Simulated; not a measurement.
# Charge transition levels of Be started on a Si site in α-quartz SiO2

Supercell of 72 atoms (a = 9.902 Å, b = 9.902 Å, c = 10.886 Å, α = 90.00°, β = 90.00°, γ = 120.00°), the single k point (¼, ¼, ¼) without its symmetry partners, the program with PAW and plane waves, without spin–orbit coupling. Each charge state was relaxed with PBEsol; other functionals are single points on PBEsol atoms; where several starts ran, each row takes the lowest. The valence top and gap of the host come from its small cell on a dense mesh, with the band extrema sought between the mesh points, lined up by the mean potential. Energies hold the monopole and alignment terms (assumed dielectric constant 4.5) and put the Fermi level at the host's valence top.

HSE06 (host gap 7.67 eV):

| charge | energy less that of q = +1 (eV) | moment (μB) | nearest atoms to the placed atom or the middle of the vacant sites (Å) |
| --- | --- | --- | --- |
| +1 | 0.000 | 3.0 | O 1.58, O 1.58, O 1.58, O 1.58 |
| 0 | 0.289 | 2.0 | O 1.58, O 1.58, O 1.59, O 1.59 |
| −1 | 2.587 | 1.0 | O 1.60, O 1.61, O 1.61, O 1.61 |
| −2 | 5.800 | 0 (no spin) | O 1.62, O 1.62, O 1.63, O 1.64 |

(1) Where do the HSE06 transition levels lie? A level (q/q′) is [E(q′) − E(q)]/(q − q′).

PBEsol (host gap 5.72 eV):

```csv
charge,energy less that of q = +1 (eV),moment (μB),nearest atoms to the placed atom or the middle of the vacant sites (Å)
+1*,0.000,3.0,"O 1.58, O 1.58, O 1.58, O 1.58"
0,-0.097,2.0,"O 1.58, O 1.58, O 1.59, O 1.59"
−1,1.011,1.0,"O 1.60, O 1.61, O 1.61, O 1.61"
−2,3.528,0 (no spin),"O 1.62, O 1.62, O 1.63, O 1.64"
```

(2) Where do the PBEsol transition levels lie? A level (q/q′) is [E(q′) − E(q)]/(q − q′).

(3) By HSE06 the formation energies against the elements at the valence top are 6.86 eV (q = +1), 7.15 eV (q = 0), 9.45 eV (q = −1), 12.66 eV (q = −2). Which of these states is stable with the Fermi level 5.75 eV above the valence top?

* the charge sits partly or wholly in a band of the host, so this cell can't place a level with this state, and a match or miss with it says little.

A level within a few tenths of an eV of an edge may be shallow, or near the edge only because that functional's gap is too small. A cell of this size at one k point can't place a shallow carrier.

Semilocal functionals tend to spread a hole or an electron that a hybrid traps, and a hybrid on PBEsol atoms lacks the distortion that traps it.

By PBEsol the host's top filled band at this k point lies 0.05 eV below the valence top and its lowest empty band 0.81 eV above the conduction edge. A charge in those bands shifts the levels by as much, and the point-charge term doesn't apply to it.

A level outside the gap means that one of its two charge states isn't stable for a Fermi level in the gap, in this cell.

Results:

(1) Among the charges computed, from the valence top: (+1/0) at 0.29 eV; (0/−1) at 2.30 eV; (−1/−2) at 3.21 eV.

(2) Among the charges computed, from the valence top: (+1/0) at -0.10 eV (with a starred state), below the gap; (0/−1) at 1.11 eV; (−1/−2) at 2.52 eV.

(3) E(q) + q·E_F gives 12.61 eV (q = +1), 7.15 eV (q = 0), 3.70 eV (q = −1), 1.16 eV (q = −2), so q = −2 (charges beyond the list could lie lower).

Be on the Si site acts as a deep double acceptor. Divalent Be brings two electrons fewer than the Si it replaces, and the missing electrons leave holes that are probably in O 2p lone-pair orbitals, since Be has no occupied valence shell left to oxidise. The moments of 2.0 and 1.0 μB in the neutral and singly negative states fit two parallel holes and then one. Both functionals put (0/−1) low in the gap and (−1/−2) somewhat below the middle, so Be should trap holes rather than supply free ones. The deeper HSE06 levels probably reflect in part a lower valence top.

The listed Be–O distances are nearly equal in each state, whereas holes beside acceptors in quartz are known to settle on single oxygens. Relaxation with the hybrid could therefore stabilise the singly negative state and push (−1/−2) deeper. A donor level isn't established. Nor do the energies show whether Be stays isolated, as protons, alkali ions or interstitial Be could bind to the negative centre and passivate it.

Wall time of the runs, where recorded: PBEsol single point (5 runs, 2 to 72 atoms), 0.6 to 27 s each on 7 to 8 threads, plus one NVIDIA GB300 GPU for 2 of the runs; PBEsol relaxation (4 runs, 72 atoms), 5.8 to 12 s each on one NVIDIA GB200 or GB300 GPU, with 8 threads; HSE06 single point (9 runs, 2 to 72 atoms), 3.9 s to 23 min each on 2 to 8 threads, plus one NVIDIA GB200 or GB300 GPU for 5 of the runs. They ran on 2 to 8 threads of Arm Neoverse V2 (where recorded), plus one NVIDIA GB200 or GB300 GPU for 11 of the runs. This isn't a like-for-like benchmark. Some machines were shared with other jobs. The program was a development build.
